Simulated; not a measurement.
**C(111) with OH on 75 % of the top atoms and H on the rest: bands and core levels**

Aim: core-level components, unfolded bands and work function of C(111) with OH on 75 % of the top atoms and H on the rest.

Program: an electronic-structure code. Level of theory: DFT, PBE, plane-wave PAW, default files, scalar-relativistic. Results are calculated unless marked as measured.

## 1. Starting point

The cell holds 35 atoms: 8 H, 3 O and 24 C. Its edges and angles: a = 5.044 Å, b = 5.044 Å, c = 21.514 Å, α = 90.0°, β = 90.0°, γ = 60.0°. It derives from C. How the cell was made: terminated face; group: OH; share of top atoms: 0.75; rest: H; oxygen in back bonds: 0; lower face: H. Regions: ad, 7 atoms (3 O and 4 H); L1, 4 atoms (4 C); L2, 4 atoms (4 C); L3, 4 atoms (4 C); mid, 4 atoms (4 C); rest, 12 atoms (8 C and 4 H). Vacuum lies along c.

## 2. Relaxing the atoms

The cut or typed positions aren't at rest, and spectra shift with geometry, so the relaxation comes first. 12 atoms are held to stand for the bulk. A dipole correction cancels the field between unlike faces.

Contents of input.yaml:

```yaml
crystal:
  lattice:
    - [5.044499777, 0.0, 0.0]
    - [2.5222498885, 4.3686649563, 0.0]
    - [0.0, 0.0, 21.5136689229]
  atoms:
    - { symbol: H, position: [0.174447426, 0.0, 0.674625466] }
    - { symbol: H, position: [0.674447426, 0.0, 0.674625466] }
    - { symbol: H, position: [0.174447426, 0.5, 0.674625466] }
    - { symbol: O, position: [0.0, 0.0, 0.656032636] }
    - { symbol: O, position: [0.5, 0.0, 0.656032636] }
    - { symbol: O, position: [0.0, 0.5, 0.656032636] }
    - { symbol: H, position: [0.5, 0.5, 0.639763909] }
    - { symbol: C, position: [0.0, 0.0, 0.592352191] }
    - { symbol: C, position: [0.5, 0.0, 0.592352191] }
    - { symbol: C, position: [0.0, 0.5, 0.592352191] }
    - { symbol: C, position: [0.5, 0.5, 0.592352191] }
    - { symbol: C, position: [0.833333333, 0.333333333, 0.568420796] }
    - { symbol: C, position: [0.333333333, 0.333333333, 0.568420796] }
    - { symbol: C, position: [0.833333333, 0.833333333, 0.568420796] }
    - { symbol: C, position: [0.333333333, 0.833333333, 0.568420796] }
    - { symbol: C, position: [0.833333333, 0.333333333, 0.496626612] }
    - { symbol: C, position: [0.333333333, 0.333333333, 0.496626612] }
    - { symbol: C, position: [0.833333333, 0.833333333, 0.496626612] }
    - { symbol: C, position: [0.333333333, 0.833333333, 0.496626612] }
    - { symbol: C, position: [0.166666667, 0.166666667, 0.472695217] }
    - { symbol: C, position: [0.666666667, 0.166666667, 0.472695217] }
    - { symbol: C, position: [0.166666667, 0.666666667, 0.472695217] }
    - { symbol: C, position: [0.666666667, 0.666666667, 0.472695217] }
    - { symbol: C, position: [0.166666667, 0.166666667, 0.400901033] }
    - { symbol: C, position: [0.666666667, 0.166666667, 0.400901033] }
    - { symbol: C, position: [0.166666667, 0.666666667, 0.400901033] }
    - { symbol: C, position: [0.666666667, 0.666666667, 0.400901033] }
    - { symbol: C, position: [0.0, 0.0, 0.376969639] }
    - { symbol: C, position: [0.5, 0.0, 0.376969639] }
    - { symbol: C, position: [0.0, 0.5, 0.376969639] }
    - { symbol: C, position: [0.5, 0.5, 0.376969639] }
    - { symbol: H, position: [0.0, 0.0, 0.325374534] }
    - { symbol: H, position: [0.5, 0.0, 0.325374534] }
    - { symbol: H, position: [0.0, 0.5, 0.325374534] }
    - { symbol: H, position: [0.5, 0.5, 0.325374534] }
kpoints:
  mp_grid: { grid: [6, 6, 1] }
scf:
  occupations: { method: fermi_dirac, width: 0.02 }
  n_extra_bands: 25
hamiltonian:
  xc: pbe
  pseudopotentials: { kind: paw }
output:
  forces: true
  write_potential: true
  volumetric_format: []
efield:
  axis: 3
  dipole_correction: true
relax:
  f_tol: 0.03
  max_steps: 70
  constraints: [{ sites: [23, 24, 25, 26, 27, 28, 29, 30, 31, 32, 33, 34] }]
```

Started as:

```
dft run input.yaml --threads 4 --pin off --max-ram 11264MiB --backend cpu --events-out ev --progress --plain --runs-dir out
```

Numbers of over 12 decimals in the logs are rounded to 6 here.

Output:

```text
scf.n_extra_bands = 25 over 61 filled bands (N_el = 122.0): the run solves 86 bands
Engine: dft, aarch64-unknown-linux-gnu
Pseudopotentials: kind: paw
Pseudopotential: H, paw, valence charge 1, recommended cutoff 420 eV (normal), H.paw
Pseudopotential: O, paw, valence charge 6, recommended cutoff 420 eV (normal), O.paw
Pseudopotential: C, paw, valence charge 4, recommended cutoff 420 eV (normal), C.paw
Functional definition: PBE
  parameter kappa = 0.804
  parameter beta = 0.066725
  exchange = pbe_x(kappa = kappa, mu = beta*pi^2/3)
  correlation = pbe_c(beta = beta)
Crystal: 35 atoms, lattice volume = 474.112 Å³
Basis set: ecut = 420 eV, 9317 PW (Γ), exchange–correlation on 72×72×288 points (8 copies of the dense FFT grid, shifted against one another)
Bands: 86, of which v1, the nominal top of the filled ones, is band 61 counted from 1 (60 counted from 0)
Symmetry: 1 space group operations
Space group: P1 (ITA 1), of the structure as read, at distance tolerance 7.8e-5 Å
k-points: 20 of 36 (time reversal used)
Non-local potential: H, projectors of the file, l = 0: 2, l = 1: 1
Non-local potential: O, projectors of the file, l = 0: 2, l = 1: 2, l = 2: 1
Non-local potential: C, projectors of the file, l = 0: 2, l = 1: 2, l = 2: 1
PAW form: soft (Blöchl's): semilocal exchange-correlation on the pseudo side does not see the compensation charge
PAW one-centre angular grid: H, 110 points (default); XC on 64 Gauss nodes
PAW one-centre angular grid: O, 110 points (default); XC on 64 Gauss nodes
PAW one-centre angular grid: C, 110 points (default); XC on 64 Gauss nodes
Initial density: superposition of atomic densities (neutral atoms: chi_scale 0, normalization atom), corrected by the library's trained network
Initial wavefunctions: pseudopotential atomic-orbital guess
Functional: x = pbe(κ = 0.804, μ = 0.219515), c = pbe(β = 0.066725)
SCF iter   1: F=—  HF=-7847.430513 eV  |F-HF|=—  |Δ(HF+E_count)|=         —  Δρ=4.46e-3  dr2=3.39e-1  ethr=1.77e-3  p=0.060 e·Å  D=2.27e-2 V/Å  ΔV_dip=-0.49 eV  dr2_dipole=1.30e-1  V_vac-E_F(+/−)=2.64/3.14 eV  ⟨swp⟩=15.4  Hψ=13966  notcnv=0  defer=230
efield: sawtooth ramp at fractional position 0.9500 (placed from the atoms, in the widest stretch of the axis that holds none; the zero of the levels goes with the place), width 0.1000; the density the first Hamiltonian is built on has a dipole p = 0.060 e·Å; the dipole correction subtracts the counter field D = 2.27e-2 V/Å, which shifts the + side's vacuum level by -0.49 eV against the − side's; the planar-averaged density in the ramp window peaks in size at 1.2e-4 e/Å³
preconditioner: auto → Resta (q_TF=auto, 2.176 Å⁻¹)  ε∞=2.4  [insulator: Δε(μ)=2.899 eV  Ē_g=15.803 eV  σ=0.020 eV  W_gap=1.00  n_scr=80 (ndim 8)  ℏωp=18.8 eV  f_vac=0.560  D(μ)=0.00/eV (n_scr^D=0)  ε∞_Penn≈2.4  vacuum switching on, ρ_ref=1.8e-2 e/Å³]
SCF iter   2: F=—  HF=-7847.351027 eV  |F-HF|=—  |Δ(HF+E_count)|=   7.95e-2  Δρ=2.98e-3  dr2=3.46e-2  ethr=2.78e-4  p=-0.117 e·Å  D=-4.48e-2 V/Å  ΔV_dip=0.96 eV  dr2_dipole=3.98e-3  V_vac-E_F(+/−)=3.13/2.17 eV  ⟨swp⟩=3.9  Hψ=3112  notcnv=0  defer=392
SCF iter   3: F=—  HF=-7847.346685 eV  |F-HF|=—  |Δ(HF+E_count)|=   4.34e-3  Δρ=1.42e-3  dr2=7.96e-3  ethr=2.83e-5  p=-0.091 e·Å  D=-3.47e-2 V/Å  ΔV_dip=0.75 eV  dr2_dipole=4.21e-5  V_vac-E_F(+/−)=2.91/2.17 eV  ⟨swp⟩=3.8  Hψ=2561  notcnv=0  defer=390
SCF iter   4: F=—  HF=-7847.346739 eV  |F-HF|=—  |Δ(HF+E_count)|=   5.40e-5  Δρ=3.47e-4  dr2=7.48e-4  ethr=6.52e-6  p=-0.093 e·Å  D=-3.57e-2 V/Å  ΔV_dip=0.77 eV  dr2_dipole=2.13e-5  V_vac-E_F(+/−)=2.78/2.01 eV  ⟨swp⟩=3.9  Hψ=2765  notcnv=0  defer=390
SCF iter   5: F=—  HF=-7847.346636 eV  |F-HF|=—  |Δ(HF+E_count)|=   1.03e-4  Δρ=1.06e-4  dr2=3.60e-5  ethr=6.13e-7  p=-0.096 e·Å  D=-3.65e-2 V/Å  ΔV_dip=0.79 eV  dr2_dipole=3.61e-7  V_vac-E_F(+/−)=2.76/1.97 eV  ⟨swp⟩=4.0  Hψ=2901  notcnv=0  defer=390
SCF iter   6: F=-7847.346657 eV  HF=-7847.346657 eV  |F-HF|=7.40e-9  |Δ(HF+E_count)|=   2.07e-5  Δρ=3.07e-5  dr2=3.49e-6  ethr=1.84e-8  p=-0.096 e·Å  D=-3.65e-2 V/Å  ΔV_dip=0.79 eV  dr2_dipole=9.35e-8  V_vac-E_F(+/−)=2.76/1.97 eV  ⟨swp⟩=12.3  Hψ=16747  notcnv=0
SCF 1 converged in 6 iterations: F = -7847.346657 eV  dr2 = 3.49e-6
  greatest PAW one-centre occupation: 0.866 electrons in one spin orbital (limit 2), on the O atom at site 5 (counted from 0), in its partial waves of l = 0
relax step   1: F+E_penalty+E_count = -7847.34665670 eV  Δ(F+E_penalty+E_count) = +0.000e0 eV  max|allowed force component| = 3.552e0 eV/Å  Δτ_max = 0.0000 Å  (6 SCF iters, dr2 threshold 2.25e-5 eV, accepted)
Initial density: handed on by an earlier stage of this run
Initial wavefunctions: those handed on with the density
iter 1 solved again at ethr=1.54e-4 eV; its pass at ethr=3.10e-3 eV (dr2=1.88e-1 eV) is discarded
SCF iter   1: F=—  HF=-7847.744866 eV  |F-HF|=—  |Δ(HF+E_count)|=         —  Δρ=1.05e-2  dr2=1.82e-1  ethr=1.54e-4  p=-0.096 e·Å  D=-3.65e-2 V/Å  ΔV_dip=0.79 eV  dr2_dipole=5.12e-4  V_vac-E_F(+/−)=2.75/1.96 eV  ⟨swp⟩=2.0  Hψ=7019  notcnv=0  defer=382
efield: sawtooth ramp at fractional position 0.9500 (handed on by an earlier solve), width 0.1000; the density the first Hamiltonian is built on has a dipole p = -0.096 e·Å; the dipole correction subtracts the counter field D = -3.65e-2 V/Å, which shifts the + side's vacuum level by +0.79 eV against the − side's; the planar-averaged density in the ramp window peaks in size at 4.9e-6 e/Å³
preconditioner: auto → Resta (q_TF=auto, 2.176 Å⁻¹)  ε∞=2.5  [insulator: Δε(μ)=2.325 eV  Ē_g=15.530 eV  σ=0.020 eV  W_gap=1.00  n_scr=80 (ndim 8)  ℏωp=18.8 eV  f_vac=0.561  D(μ)=0.00/eV (n_scr^D=0)  ε∞_Penn≈2.5  vacuum switching on, ρ_ref=1.7e-2 e/Å³]
SCF iter   2: F=—  HF=-7847.713842 eV  |F-HF|=—  |Δ(HF+E_count)|=   3.10e-2  Δρ=4.96e-3  dr2=3.60e-2  ethr=1.50e-4  p=-0.105 e·Å  D=-4.03e-2 V/Å  ΔV_dip=0.87 eV  dr2_dipole=2.25e-4  V_vac-E_F(+/−)=2.85/1.99 eV  ⟨swp⟩=3.0  Hψ=2750  notcnv=0  defer=382
SCF iter   3: F=—  HF=-7847.714315 eV  |F-HF|=—  |Δ(HF+E_count)|=   4.73e-4  Δρ=1.38e-3  dr2=5.52e-3  ethr=2.95e-5  p=-0.116 e·Å  D=-4.42e-2 V/Å  ΔV_dip=0.95 eV  dr2_dipole=2.94e-4  V_vac-E_F(+/−)=2.91/1.96 eV  ⟨swp⟩=3.0  Hψ=3076  notcnv=0  defer=382
SCF iter   4: F=—  HF=-7847.713470 eV  |F-HF|=—  |Δ(HF+E_count)|=   8.44e-4  Δρ=3.46e-4  dr2=2.84e-4  ethr=4.52e-6  p=-0.108 e·Å  D=-4.13e-2 V/Å  ΔV_dip=0.89 eV  dr2_dipole=8.04e-6  V_vac-E_F(+/−)=2.87/1.99 eV  ⟨swp⟩=2.0  Hψ=2676  notcnv=0  defer=382
[...]
SCF iter   5: F=—  HF=-7847.985377 eV  |F-HF|=—  |Δ(HF+E_count)|=   6.26e-7  Δρ=6.28e-6  dr2=1.35e-7  ethr=1.19e-9  p=-0.171 e·Å  D=-6.52e-2 V/Å  ΔV_dip=1.40 eV  dr2_dipole=3.23e-10  V_vac-E_F(+/−)=3.39/1.98 eV  ⟨swp⟩=2.2  Hψ=2548  notcnv=0  defer=395
SCF iter   6: F=-7847.985377 eV  HF=-7847.985377 eV  |F-HF|=2.63e-9  |Δ(HF+E_count)|=   5.28e-8  Δρ=2.04e-6  dr2=1.32e-8  ethr=8.20e-11  p=-0.171 e·Å  D=-6.52e-2 V/Å  ΔV_dip=1.40 eV  dr2_dipole=1.15e-10  V_vac-E_F(+/−)=3.39/1.98 eV  ⟨swp⟩=10.1  Hψ=12369  notcnv=0
SCF 8 converged in 6 iterations: F = -7847.985377 eV  dr2 = 1.32e-8
relax step   8: F+E_penalty+E_count = -7847.98537699 eV  Δ(F+E_penalty+E_count) = -7.335e-4 eV  max|allowed force component| = 7.446e-3 eV/Å  Δτ_max = 0.0199 Å  (6 SCF iters, accepted)
NSCF: frozen V_eff on 20 k-points
the band table was solved once a step of the walk had ended and its energy, with any forces and stress, was formed, with the checks that follow a solve (12964 applications of the Hamiltonian). They found nothing against the state; the energy, forces and stress were not computed again (output.eigenvalues in the input reference)
WARN: The output density's exchange-correlation potential varies sharply where the density is thin. Do not read a vacuum level from v_tot or v_xc, or from such a field of the output density. On a cell that repeats whose density bears no net charge and no dipole along the vacuum's axis use v_es (v_loc + v_h of the components); under efield.dipole_correction with no amplitude use v_es + v_field, which holds any externa [...]
SCF converged after 6 iterations
Free energy (F): -7847.985377 eV
Harris-Foulkes:  -7847.985377 eV  (|F-HF|=2.63e-9)
Internal energy: -7847.985377 eV  (E = F + TS)
E sigma→0 (E₀):  -7847.985377 eV
Fermi energy:    3.066184 eV
Dipole field:    D = -0.065176 V/Å  (p = -0.170769 e·Å, saw-weighted, corrected)
Work function:   Φ+ = 3.3857 eV   Φ− = 1.9835 eV
Levels:          The Fermi level and band energies are counted from a zero that moves with the ramp; work functions are not
--- Per-component energies (eV) ---
  E_band       = -869.317326
  E_kinetic    = 2850.945477
  E_local      = -92101.740201  (includes V_loc(G=0)·N_el)
  E_nonlocal   = 798.858596
  E_hartree    = 44839.312838
  E_xc         = -1460.115231
  E_vxc        = -1823.519525  (∫ρ·V_xc dr)
  E_paw        = -2861.608146  (= ΣΔE_a)
  E_vpaw       = -274.405428  (= ΣTr[D̂ρ^β])
  E_aug_tail   = -0.002587  (compensation charges beyond the density's cutoff)
  E_efield     = 0.005565  (sawtooth field / dipole correction)
  E_vefield    = 1.920885  (∫n·V_field dr)
  E_ewald      = 40086.358312
  E_smearing   = -0.000000  (= −TS)
  E_closure    = 0.000000  (closes the sum)
  Σ components = -7847.985377   (vs F -7847.985377, Δ=0.00e0)
--- Forces (eV/Å), atoms counted from 1 ---
  atom   1  H      0.00132624    -0.00063780    -0.00744615
  atom   2  H     -0.00409764    -0.00006868     0.00118214
  atom   3  H     -0.00718871    -0.00206569    -0.00094333
  atom   4  O     -0.00551692    -0.00166727     0.00643785
  atom   5  O      0.00725466     0.00405984    -0.00217907
  atom   6  O      0.00500342     0.00630560    -0.00205313
  atom   7  H      0.00012076    -0.00032528     0.00050324
  atom   8  C      0.00171124     0.00109746    -0.00182410
  atom   9  C     -0.00273921    -0.00306982    -0.00169996
  atom  10  C     -0.00130884     0.00192675     0.00405118
  atom  11  C      0.00020405     0.00065184     0.00083386
  atom  12  C      0.00159546    -0.00185093    -0.00363666
  atom  13  C     -0.00033808    -0.00285684     0.00663151
  atom  14  C      0.00403027    -0.00017064    -0.00237185
  atom  15  C     -0.00285747     0.00200140    -0.00017745
  atom  16  C     -0.00182067     0.00107906     0.00204938
  atom  17  C      0.00203322     0.00025984    -0.00160463
  atom  18  C     -0.00131894     0.00186059     0.00073568
  atom  19  C      0.00034496    -0.00314334    -0.00093637
  atom  20  C     -0.00037893    -0.00026734     0.00360050
  atom  21  C      0.00076251    -0.00007388    -0.00145808
  atom  22  C     -0.00139362     0.00083606     0.00119273
  atom  23  C      0.00141713    -0.00026956    -0.00275852
  atom  24  C     -0.00433097    -0.00341177    -0.93453091
  atom  25  C      0.00803966    -0.01802400    -0.87530830
  atom  26  C     -0.00961115     0.01441973    -0.87642959
  atom  27  C      0.00706531     0.00273437    -0.85902406
  atom  28  C      0.00055339     0.00034713     0.75988146
  atom  29  C     -0.00013107     0.00190984     0.77065871
  atom  30  C      0.00152225    -0.00111402     0.77057788
  atom  31  C     -0.00061953    -0.00037598     0.78789934
  atom  32  H     -0.00027366    -0.00023007     0.11298215
  atom  33  H      0.00090812    -0.00136509     0.11488314
  atom  34  H     -0.00058376     0.00133980     0.11489285
  atom  35  H      0.00061689     0.00016890     0.11540334
  max |Σ_I F_I| component: 1.48e-5 eV/Å
--- Band table (eV; the first three rows and the last of 20) ---
  k-point 0: bands = [... 57 lower, 0.5054, 1.0113, 1.4547, 1.8854, 4.2470, 5.6320, 5.8041, 6.8638, ... 21 higher]
  k-point 1: bands = [... 57 lower, 0.2240, 0.5116, 1.0926, 1.5119, 4.4164, 5.8199, 6.0117, 6.6903, ... 21 higher]
  k-point 2: bands = [... 57 lower, -0.3465, -0.0369, 0.3774, 0.8678, 4.9047, 6.2394, 6.4980, 6.6327, ... 21 higher]
  k-point 19: bands = [... 57 lower, -0.5892, -0.5580, -0.1512, 1.5052, 5.6574, 5.6603, 6.7328, 7.0064, ... 21 higher]
--- Relaxed structure (8 steps of the walk, 8 accepted, 0 SCFs on fresh bases) ---
  F+E_penalty+E_count = -7847.98537699 eV   max|allowed force component| = 7.446e-3 eV/Å
  atoms:
    - { symbol: H, position: [0.097817, 0.101590, 0.674431] }
    - { symbol: H, position: [0.643463, 0.041673, 0.673975] }
    - { symbol: H, position: [0.044591, 0.640788, 0.674087] }
    - { symbol: O, position: [-0.00781528, -0.00822759, 0.659402] }
    - { symbol: O, position: [0.489630, -0.00771388, 0.658709] }
    - { symbol: O, position: [-0.00766193, 0.489218, 0.658708] }
    - { symbol: H, position: [0.502728, 0.502731, 0.642411] }
    - { symbol: C, position: [-0.000566777, -0.000743858, 0.592212] }
    - { symbol: C, position: [0.498825, -0.000536331, 0.592802] }
    - { symbol: C, position: [-0.000420106, 0.498655, 0.592772] }
    - { symbol: C, position: [0.499573, 0.499509, 0.591541] }
    - { symbol: C, position: [0.832206, 0.333474, 0.568709] }
    - { symbol: C, position: [0.333363, 0.333278, 0.568603] }
    - { symbol: C, position: [0.832678, 0.832582, 0.568948] }
    - { symbol: C, position: [0.333618, 0.832126, 0.568704] }
    - { symbol: C, position: [0.834085, 0.332790, 0.496695] }
    - { symbol: C, position: [0.333062, 0.333015, 0.496688] }
    - { symbol: C, position: [0.833334, 0.833237, 0.496786] }
    - { symbol: C, position: [0.332860, 0.834042, 0.496698] }
    - { symbol: C, position: [0.166729, 0.166687, 0.472626] }
    - { symbol: C, position: [0.666634, 0.166644, 0.472785] }
    - { symbol: C, position: [0.166715, 0.666587, 0.472781] }
    - { symbol: C, position: [0.666643, 0.666600, 0.472837] }
    - { symbol: C, position: [0.166667, 0.166667, 0.400901033] }
    - { symbol: C, position: [0.666667, 0.166667, 0.400901033] }
    - { symbol: C, position: [0.166666667, 0.666667, 0.400901033] }
    - { symbol: C, position: [0.666667, 0.666667, 0.400901033] }
    - { symbol: C, position: [0.0, 0.0, 0.376969639] }
    - { symbol: C, position: [0.5, 0.0, 0.376969639] }
    - { symbol: C, position: [-5.551115123125783e-17, 0.500000, 0.376969639] }
    - { symbol: C, position: [0.500000, 0.500000, 0.376969639] }
    - { symbol: H, position: [0.0, 0.0, 0.325374534] }
    - { symbol: H, position: [0.5, 0.0, 0.325374534] }
    - { symbol: H, position: [-5.551115123125783e-17, 0.500000, 0.325374534] }
    - { symbol: H, position: [0.500000, 0.500000, 0.325374534] }
```

Wall time 2.9 min (4 threads of Arm Neoverse V1, shared host); peak memory 1.4 GiB; 11 min of CPU time.

Relaxation path:

```tsv
step	energy less that of the first step (eV)	largest force component (eV/Å)
1	0.0000	3.5517
2	-0.3669	1.1348
3	-0.4923	0.6166
4	-0.5385	0.3429
5	-0.5625	0.7019
6	-0.6048	0.5321
7	-0.6380	0.0675
8	-0.6387	0.0074
```

The atoms that moved most (Å):

```tsv
atom	dx	dy	dz	length
H3	-0.300	0.615	-0.012	0.684
H1	-0.130	0.444	-0.004	0.463
H2	-0.051	0.182	-0.014	0.190
O4	-0.060	-0.036	0.072	0.101
O6	-0.066	-0.047	0.058	0.099
O5	-0.072	-0.034	0.058	0.098
H7	0.021	0.012	0.057	0.062
C11	-0.003	-0.002	-0.017	0.018
```

Numbers from this step:

* free energy: -7847.9854 eV
* Fermi energy: 3.066 eV
* symmetry operations: 1
* gap on the k-mesh: 2.362 eV
* ionisation potential, upper face: 4.567 eV
* upper vacuum level less the lowest empty level (Kohn–Sham affinity): 2.205 eV
* ionisation potential, lower face: 3.164 eV

The relaxation ends 18 meV an atom lower, with a largest force component of 0.0074 eV/Å on the free atoms.

(Continued in part 2 of 3.)

[Logs are printed without paths, hosts, clocks, repeated set-up lines and the standing remarks that a program may print on its own settings, such as how far it seeks lower states.]

[Hosts, paths, dates, database ids (printed as entryN), source tags and the programs' standing remarks are cut or masked in the printed files.]

[Maps of the electrostatic potential energy from the program leave out the sawtooth potential of an applied field or a dipole correction, so their vacuum need not be flat; work functions include it.]
